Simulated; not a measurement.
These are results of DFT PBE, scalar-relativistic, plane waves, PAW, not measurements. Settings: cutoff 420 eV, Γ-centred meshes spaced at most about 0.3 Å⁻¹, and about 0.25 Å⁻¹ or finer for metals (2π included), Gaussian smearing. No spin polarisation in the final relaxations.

All energies are static (0 K, no zero-point motion). All come from trial cells, and lower structures may exist.

Problem. These unrelaxed guesses for GeI2 are each relaxed within their symmetry. Order them by the energy at which they end, lowest first.
A.

```
CELL_PARAMETERS angstrom
3.92954 0.00000 0.00000
-1.96477 3.40308 0.00000
0.00000 0.00000 8.09705
ATOMIC_POSITIONS crystal
Ge 0.00000 0.00000 0.69056
I 0.00000 0.00000 0.47651
I 0.00000 0.00000 0.08919
```

B.

```
CELL_PARAMETERS angstrom
3.90783 0.00000 0.00000
-1.95392 3.38428 0.00000
0.00000 0.00000 13.49631
ATOMIC_POSITIONS crystal
Ge 0.33333 0.66667 0.25000
Ge 0.66667 0.33333 0.75000
I 0.33333 0.66667 0.60835
I 0.66667 0.33333 0.10835
I 0.66667 0.33333 0.39165
I 0.33333 0.66667 0.89165
```

C.

```
CELL_PARAMETERS angstrom
3.88909 -2.27650 0.00000
3.88909 2.27650 0.00000
0.00000 0.00000 7.04651
ATOMIC_POSITIONS crystal
Ge 0.25042 0.74958 0.25000
Ge 0.74958 0.25042 0.75000
I 0.78543 0.78543 0.00000
I 0.21457 0.21457 0.50000
I 0.21457 0.21457 0.00000
I 0.78543 0.78543 0.50000
```

Solution. B (ends in P6_3/mmc, 2H molybdenite type, 0 meV/atom), C (ends in Cmcm, 68 meV/atom), A (ends in P6/mmm, 0.60 eV/atom).

Weakly bound directions are ill-defined at this level, which has no dispersion term (P6_3/mmc, Cmcm, P6/mmm), and this can change margins and order among such cells. These runs have no spin–orbit coupling, which can matter for I. Cells relaxed within their symmetry can be saddle points. The part of the Crystallography Open Database at hand lists GeI2 in space groups No. 164, 187; no cell shown has one of them. Some candidate types were left out of the draw beforehand, so a known form may be missing.

Time and hardware: 3 of the runs behind this (PBE cell relaxation; inputs of 3 to 6 atoms) took 38 s to 2.2 min of wall time each, on one thread of Arm Neoverse V1 or Arm Neoverse V2. Launch command: `dft run input.yaml --threads 1 --pin off --max-ram 2560MiB --backend cpu --events-out ev --progress --plain --runs-dir out`. The hosts were shared, so the times are rough. The program was a development build.
